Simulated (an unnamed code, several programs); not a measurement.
Energy against volume for LaP, CsCl type, at fixed shape and fractional coordinates, computed by several methods (PBE and r2SCAN, where shown, with plane waves in the unnamed code); the cell shown is that of r2SCAN. Space group Pm-3m (No. 221), cubic; conventional cell a = 3.650 Å, 24.31 Å³ an atom. Around La lie 8 P at 3.16 Å; around P lie 8 La at 3.16 Å. All values are calculated for a non-magnetic cell, which may be hypothetical. Energies count from each curve's lowest point; fits are third-order Birch-Murnaghan.

Space group Pm-3m (No. 221). a = 3.650 Å, b = 3.650 Å, c = 3.650 Å, α = 90.00°, β = 90.00°, γ = 90.00°
```tsv
atom	site	symmetry	x	y	z
La	1a	m-3m	0.0000	0.0000	0.0000
P	1b	m-3m	0.5000	0.5000	0.5000
```

light PBE (260 eV and a coarse mesh), on the shape of the cell shown:
```csv
V (Å³/atom),E (meV/atom)
22.362,25.73
23.335,0.00
24.307,4.33
25.279,6.80
26.251,42.37
27.224,81.91
```
The points scatter about the fit by more than 0.3 meV an atom, since at so low a cutoff the number of plane waves jumps with the volume, so no fit is quoted.

Task: PBE, on the shape of its own relaxed cell, gives
```tsv
V (Å³/atom)	E (meV/atom)
22.702	21.13
23.427	4.94
24.152	0.00
24.876	4.70
25.601	17.90
```
What equilibrium volume and bulk modulus follow?

Result: V₀ = 24.14 Å³ an atom and B₀ = 72 GPa.

r2SCAN, on the shape of its own relaxed cell:
```
V (Å³/atom)  E (meV/atom)
     22.848         23.77
     23.578          5.64
     24.307          0.00
     25.036          5.13
     25.765         19.53
```
V₀ = 24.31 Å³ an atom and B₀ = 79 GPa.

Wall-clock times with 2 atoms in the input, where recorded: PBE single point (11 runs), 0.3 to 0.61 s each; r2SCAN single point (5 runs), 1.5 to 1.6 s each. They ran on 2 threads of Arm Neoverse V2. Launch command: `dft run input.yaml --threads 2 --pin off --max-ram 2764MiB --backend cpu --events-out ev --progress --plain --runs-dir out`. Each time covers all that its run computed. The hosts were shared with other jobs. The unnamed code was a development build.
